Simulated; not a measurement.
## Course of a relaxation: SiO₂

A trial structure of SiO₂ was built thus: ordered vacancies on the cation sites of tungsten carbide (Imm2, No. 44) (occupants of the shared sites, in ratio, Si: 1, vacant: 1). Its size is a rough estimate.

```
CELL_PARAMETERS angstrom
-1.26198 2.47349 2.18582
1.26198 -2.47349 2.18582
1.26198 2.47349 -2.18582
ATOMIC_POSITIONS crystal
Si 0.00000 0.00000 0.00000
O 0.91667 0.66667 0.25000
O 0.41667 0.66667 0.75000
```

Method: DFT PBE, scalar-relativistic, plane waves, PAW. Cutoff 420 eV, Gaussian smearing, Γ-centred meshes. Cell and atoms relax first on a coarse mesh and then on a converged one. In between, the cell is made exact in the group found at 0.06 Å. The steps can't lower the symmetry of their start. No spin polarisation in the relaxation; trial moments died out in a coarse test.

Steps on the 8×8×8 mesh (3 atoms, 20 steps). The free energy counts from the last step; the plane-wave basis is renewed at times, which shifts energy and pressure.

```csv
step,ΔF (meV/atom),V (Å³/atom),P (GPa),largest force component (eV/Å)
1,464.1,9.10,-17.07,2.431
2,221.6,8.96,-15.40,1.522
3,153.3,8.27,5.24,0.631
4,145.3,8.38,0.64,0.647
5,137.2,8.40,0.58,0.402
6,127.5,8.53,0.50,0.176
7,118.2,8.71,2.42,0.213
8,96.8,9.02,3.83,0.370
9,40.6,9.71,3.07,0.099
10,30.9,10.23,0.29,0.080
11,33.3,10.40,2.83,0.650
12,29.9,10.29,0.08,0.154
13,30.2,10.42,-0.36,0.081
14,29.7,10.40,-0.01,0.000
15,10.7,10.40,2.44,0.009
16,6.4,10.79,1.12,0.008
17,7.2,11.19,0.03,0.016
18,0.6,11.19,0.33,0.015
19,1.0,11.39,0.13,0.005
20,0.0,11.39,0.17,0.005
```

The relaxed structure, after a last relaxation on the converged mesh:

```cif
data_structure
_symmetry_space_group_name_H-M 'P 1'
_symmetry_Int_Tables_number 1
_cell_length_a 3.9081
_cell_length_b 3.9081
_cell_length_c 3.9081
_cell_angle_alpha 142.319
_cell_angle_beta 97.391
_cell_angle_gamma 94.585
_cell_volume 34.52
loop_
_atom_site_label
_atom_site_type_symbol
_atom_site_fract_x
_atom_site_fract_y
_atom_site_fract_z
_atom_site_occupancy
Si1 Si 0.50000 0.00000 0.50000 1
O1 O 0.28436 0.28436 0.00000 1
O2 O 0.71564 0.71564 0.00000 1
```

The symmetry goes from Imm2 (No. 44) to Immm (No. 71). The volume per atom grows by 26.5 %, from 9.1 to 11.5 Å³. The shortest distance goes from 1.91 Å (Si–O) to 1.70 Å (Si–O). The energy falls by about 0.46 eV/atom (the start's value is from the coarse mesh). The end is written in a standard setting, so origin, axes and order of atoms can differ from the start's. Si has 4 O at 1.70 Å and 2 Si at 2.52 Å; O has 2 Si at 1.70 Å.

```
Volume per atom                             : 11.5 Å³
Density                                     : 2.9 g/cm³
Formation energy                            : −1.980 eV/atom
Gap on the 10×10×10 mesh of the 3-atom cell : 3.02 eV
```

Formation energies are uncorrected and refer to the elements' standard structures at the same level (O₂ as a molecule).

The last run used Gaussian smearing of 0.02 eV. No dispersion correction is applied, so the spacing and binding between layers, chains or molecules are poorly described. Kohn–Sham gaps at this level usually fall short of measured ones. A structure relaxed within its symmetry needn't be a true minimum. In all, the 3 runs took 100 s on 1 thread of Intel(R) Xeon(R) 6975P-C (Granite Rapids), on a shared host.
